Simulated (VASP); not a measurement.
PbSe: relaxation of the atoms with PBE

The system is PbSe, a slab with vacuum.

```
Pb Se
1.0
     4.39731    0.00000    0.00000
     0.00000    4.39731    0.00000
     0.00000    0.00000   23.32811
Pb Se
4 4
Direct
  0.00000 0.00000 0.30007
  0.50000 0.50000 0.43336
  0.00000 0.00000 0.56664
  0.50000 0.50000 0.69993
  0.50000 0.50000 0.30007
  0.00000 0.00000 0.43336
  0.50000 0.50000 0.56664
  0.00000 0.00000 0.69993
```

The cell was built by a generator and needn't be a form met in nature.

| Property | Result |
| --- | --- |
| Program | VASP 6.6.1 |
| Task | relaxation of the atoms |
| Functional | PBE |
| Potentials or basis | VASP PAW PBE potentials, release 64 (Pb_d, Se) |
| Cutoff | 700 eV |
| k mesh | 6 × 6 × 1 |
| Occupations | gaussian, width 0.03 eV |
| Spin | no spin polarisation |
| Dipole correction | yes |
| Further INCAR settings | ALGO = Normal; EDIFF = 1e-07; IBRION = 2; EDIFFG = -0.01; NSW = 90 |

| Property | Result |
| --- | --- |
| Energy gained by relaxing | 23.7 meV/atom |
| Ionic steps | 13 |
| Largest force after relaxing | 0.007 eV/Å |
| Band gap on the k mesh | 1.24 eV, direct |

Forces on the atoms (eV/Å):
```
Pb   0.000  0.000 -0.002
Pb   0.000  0.000  0.001
Pb   0.000  0.000 -0.001
Pb   0.000  0.000  0.002
Se   0.000  0.000 -0.004
Se   0.000  0.000 -0.007
Se   0.000  0.000  0.007
Se   0.000  0.000  0.004
```

The path:
```tsv
step	energy change (eV)	largest force (eV/Å)	pressure (GPa)
1	0.0000	0.4299	-0.70
2	-0.0464	0.3883	-0.64
3	-0.1509	0.2686	-0.35
4	-0.0685	0.8441	0.78
5	-0.1770	0.2121	-0.13
6	-0.1798	0.1818	-0.01
7	-0.1886	0.0413	0.05
8	-0.1888	0.0329	0.06
9	-0.1892	0.0260	0.05
10	-0.1894	0.0193	0.01
11	-0.1897	0.0189	0.01
12	-0.1898	0.0202	0.01
13	-0.1899	0.0066	0.02
```

Final structure:
```cif
data_structure
_symmetry_space_group_name_H-M 'P 1'
_symmetry_Int_Tables_number 1
_cell_length_a 4.3973
_cell_length_b 4.3973
_cell_length_c 23.3281
_cell_angle_alpha 90.000
_cell_angle_beta 90.000
_cell_angle_gamma 90.000
_cell_volume 451.08
loop_
_atom_site_label
_atom_site_type_symbol
_atom_site_fract_x
_atom_site_fract_y
_atom_site_fract_z
_atom_site_occupancy
Pb1 Pb 0.00000 0.00000 0.30553 1
Pb2 Pb 0.50000 0.50000 0.42650 1
Pb3 Pb 0.00000 0.00000 0.57350 1
Pb4 Pb 0.50000 0.50000 0.69447 1
Se1 Se 0.50000 0.50000 0.30198 1
Se2 Se 0.00000 0.00000 0.42896 1
Se3 Se 0.50000 0.50000 0.57104 1
Se4 Se 0.00000 0.00000 0.69802 1
```

Levels at points of the mesh, in eV from the valence-band top:
```tsv
k point	band 38	band 39	band 40	band 41	band 42	band 43
(0.00, 0.00, 0.00)	-1.36	-0.87	-0.48	1.99	3.02	4.06
(0.50, 0.00, 0.00)	-0.23	0.00	0.00	1.24	1.24	1.62
(0.50, 0.50, 0.00)	-2.02	-0.94	-0.94	2.97	2.97	4.53
```

Run time: 59 min on 2 MPI ranks on Intel(R) Xeon(R) Platinum 8259CL CPU @ 2.50GHz (Skylake/Cascade Lake), on a shared host, peak memory 0.91 GiB a rank.

Caveat: spin-orbit coupling is left out, which as a rule narrows the gap of such compounds by several tenths of an eV.
